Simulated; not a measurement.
## Mo2C under strain: 97Mo nuclear quadrupole resonance

Cell: a COD entry, relaxed with PBE at fixed cell and then changed (z compressed by 3 %, ions relaxed).

```xyz
12
Lattice="4.7350 0.0000 0.0000 0.0000 6.0250 0.0000 0.0000 0.0000 5.0537" Properties=species:S:1:pos:R:3 pbc="T T T"
Mo    1.1570    0.7362    0.4109
Mo    1.2105    2.2763    2.9378
Mo    3.5245    2.2763    4.6428
Mo    3.5780    0.7362    2.1159
Mo    3.5780    5.2888    4.6428
Mo    3.5245    3.7487    2.1159
Mo    1.2105    3.7487    0.4109
Mo    1.1570    5.2888    2.9378
C     0.0000    2.2713    1.2634
C     2.3675    0.7412    3.7903
C     0.0000    3.7537    3.7903
C     2.3675    5.2838    1.2634
```

Sites (sets of like atoms) are named by element and the number of their first atom in this list.

Computed with an electronic-structure code: DFT, PBE, plane waves and PAW, scalar-relativistic, 420 eV cutoff, Γ-centred 9×7×9 k-points, Fermi–Dirac smearing 0.05 eV.

97Mo: I = 5/2, Q = 255.0 mb (year-2017 value). Static lattice, zero field.

**Question.** At which frequencies do the 97Mo NQR lines lie?

**Answer.** For I = 5/2 and η = 0 the lines are 3|C_Q|/20 and twice that; η pulls their ratio below 2.

| site | atoms | V_zz (10²¹ V/m²) | C_Q (MHz) | η | line frequencies (MHz) |
| --- | --- | --- | --- | --- | --- |
| Mo | 1, 2, 3, 4, 5, 6, … | -6.20 | -38.2 | 0.59 | 7.60, 10.8 |

**Question.** And for ⁹⁵Mo (I = 5/2, Q = -22.00 mb) on Mo?

**Answer.** C_Q scales with Q to 3.30 MHz, with lines at 0.656, 0.934 MHz.

The run finds no gap above 0.1 eV (a metal, or nearly one), so the gradients can move by 10 % or more with the k-mesh. Without spin–orbit coupling (the program notes it for Mo) the gradients can shift by some per cent, and by up to a factor of two, as the program warns. At this changed cell the PBE pressure is 13 GPa.

The relaxation (4 steps) took 32 s of wall time (2.1 min of CPU time) and 1.3 GiB at its peak, on 4 threads of Intel Xeon 6975P-C (Granite Rapids) (x86_64; 16 cores open to the job, memory cap 8.0 GiB, no GPU), a shared host with a load of 0.1 a core.
